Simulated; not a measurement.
## antifluorite-structured Ti2Sn

Computed with an electronic-structure code (plane waves, PAW, 420 eV cutoff): PBEsol, scalar-relativistic, no spin polarisation, 10×10×10 k-mesh, Gaussian smearing of 0.05 eV; PAW files: the program's generated set soft_2.

```xyz
3
Lattice="0.0000 3.1683 3.1683 3.1683 0.0000 3.1683 3.1683 3.1683 0.0000" Properties=species:S:1:pos:R:3 pbc="T T T"
Ti    1.5841    1.5841    1.5841
Ti    4.7524    4.7524    4.7524
Sn    0.0000    0.0000    0.0000
```

This is a trial structure; measured cells of the compound in the Crystallography Open Database are in space group P63/mmc.

The cell above was scaled in volume, its shape and atoms being fixed by the lattice's symmetry. Energies are counted from the cell above.

```tsv
V (Å³/atom)	ΔE (meV/atom)	P (GPa)
20.35	10.8	4.3
20.78	2.5	2.0
21.20	0.0	-0.1
21.63	2.6	-1.9
22.05	10.0	-3.6
```

Task: What do the points give for the equilibrium volume, the bulk modulus and its pressure derivative (third-order Birch–Murnaghan)?

Result: V0 = 21.19 Å³/atom, B0 = 98 GPa, B0′ = 4.2.

B0·V0 = 98.2 GPa × 21.19 Å³ = 12.98 eV/atom sets the scale: near the minimum ΔE ≈ ½ B0 V0 x², with x = V/V0 − 1, and a pressure of 1.0 GPa squeezes the volume by about 1 %. At the ends of the curve: x = −3.9 % predicts 10.1 meV/atom and the run gives 10.8; x = +4.1 % predicts 10.7 meV/atom and the run gives 10.0. Compression costs more and expansion less than the parabola says, since the crystal stiffens as it shrinks; B0′ measures that. The run is a metal.

Time and hardware: 5 of the runs behind this (PBEsol single point; inputs of 3 atoms) needed 2.2 to 9.4 s of wall time each (median 2.3 s), on 4 threads of Arm Neoverse N1. Launch command: `dft run input.yaml --threads 4 --pin off --max-ram 4096MiB --backend cpu --events-out ev --progress --plain --runs-dir out`. The hosts were shared with other jobs. The program was a development build.
